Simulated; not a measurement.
Kick test of a cell of CsAgF3

The cell was found from a proposed guess, not taken from experiment.

The calculation used DFT PBE, scalar-relativistic, plane waves, PAW. Cutoff 420 eV; k points 6×6×8 on the computed 10-atom cell (Γ-centred); Gaussian smearing, width 0.10 eV; no spin polarisation.

The cell below (10 atoms, space group P4/mbm (No. 127)) is relaxed within its symmetry.

```yaml
crystal:
  lattice:
    - [6.57486, 0.00000, 0.00000]
    - [0.00000, 6.57486, 0.00000]
    - [0.00000, 0.00000, 4.38699]
  atoms:
    - { symbol: Cs, position: [0.50000, 0.50000, 0.50000] }
    - { symbol: Cs, position: [0.00000, 0.00000, 0.50000] }
    - { symbol: Ag, position: [0.00000, 0.50000, 0.00000] }
    - { symbol: Ag, position: [0.50000, 0.00000, 0.00000] }
    - { symbol: F, position: [0.22476, 0.72476, 0.00000] }
    - { symbol: F, position: [0.77524, 0.27524, 0.00000] }
    - { symbol: F, position: [0.00000, 0.50000, 0.50000] }
    - { symbol: F, position: [0.27524, 0.22476, 0.00000] }
    - { symbol: F, position: [0.72476, 0.77524, 0.00000] }
    - { symbol: F, position: [0.50000, 0.00000, 0.50000] }
```

For the test it was strained at random (σ = 1.5 % a component), the atoms were moved at random (σ = 0.05 Å), and all was relaxed again on a coarse 6×4×4 mesh (in the run’s order of axes) with 0.20 eV smearing, with no symmetry imposed.

Task: Is the structure stable against such a distortion?

Result: It returns, within 1 meV/atom of the unmoved cell on that mesh and with the same symmetry when read at 0.1 Å (P-1 at 0.01 Å, so small strains and shifts remain). No instability shows in this cell; modes of other wave vectors, which need another repeat, aren't tested.

Wall time of the runs with 10 atoms in the input, where recorded: PBE single point, 8.3 s; PBE cell relaxation (2 runs), 2 to 4 min each. They ran on one thread of Intel Xeon 6975P-C (Granite Rapids). Launch command: `dft run input.yaml --threads 1 --pin off --max-ram 2560MiB --backend cpu --events-out ev --progress --plain --runs-dir out`. The times give a sense of scale, and aren't a controlled comparison. The hosts were shared with other jobs. The program was a development build.
